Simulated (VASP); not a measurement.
# TiO₂: local potentials

TiO₂, P4_2/mnm (no. 136), 6 atoms in the cell. PBE, local potentials; PAW potentials Ti_sv, O (PBE set).

## Input

INCAR.step1:
```
SYSTEM = TiO2
PREC = Accurate
ENCUT = 700
EDIFF = 1E-6
ISMEAR = 0
SIGMA = 0.02
LASPH = .TRUE.
LREAL = .FALSE.
ALGO = Normal
NELM = 120
LWAVE = .TRUE.
LCHARG = .FALSE.
NBANDS = 33
KPAR = 4
GGA = PE
LMAXMIX = 4
LVHAR = .TRUE.
```

INCAR.step2, as INCAR.step1 but for:
```
- LWAVE = .TRUE.
- LVHAR = .TRUE.
+ ISTART = 1
+ LWAVE = .FALSE.
+ LVTOT = .TRUE.
```

KPOINTS:
```
Automatic mesh
0
Gamma
  9 9 13
  0 0 0
```

POSCAR:
```
TiO2
1.0
    4.5998373239      0.0000000000      0.0000000000
    0.0000000000      4.5998373239      0.0000000000
    0.0000000000      0.0000000000      2.9592135600
Ti O
2 4
Direct
    0.0000000000      0.0000000000      0.5000000000
    0.5000000000      0.5000000000      0.0000000000
    0.3043213200      0.3043213200      0.5000000000
    0.1956786800      0.8043213200      0.0000000000
    0.8043213200      0.1956786800      0.0000000000
    0.6956786800      0.6956786800      0.5000000000
```

Commands (each step's output is kept before the next begins):
```
cat potpaw_PBE.64/Ti_sv/POTCAR potpaw_PBE.64/O/POTCAR > POTCAR
cp INCAR.step1 INCAR
mpirun -np 4 vasp_std > vasp.out
mv LOCPOT LOCPOT.hartree
cp INCAR.step2 INCAR
mpirun -np 4 vasp_std > vasp.out
mv LOCPOT LOCPOT.total
```

## Result

- Top filled level over the potential at the emptiest point (eV): -6.39
- Mean exchange-correlation potential (eV): -11.40
- Exchange-correlation potential at the emptiest point (eV): -5.52

Limits: the top filled level is the valence top on the mesh where the run has a gap and the Fermi level where it has none, and both move with the k mesh.

VASP 6.6.1 took 105 s on 4 cores (AMD EPYC 7R13 (Zen 3)), a shared host.
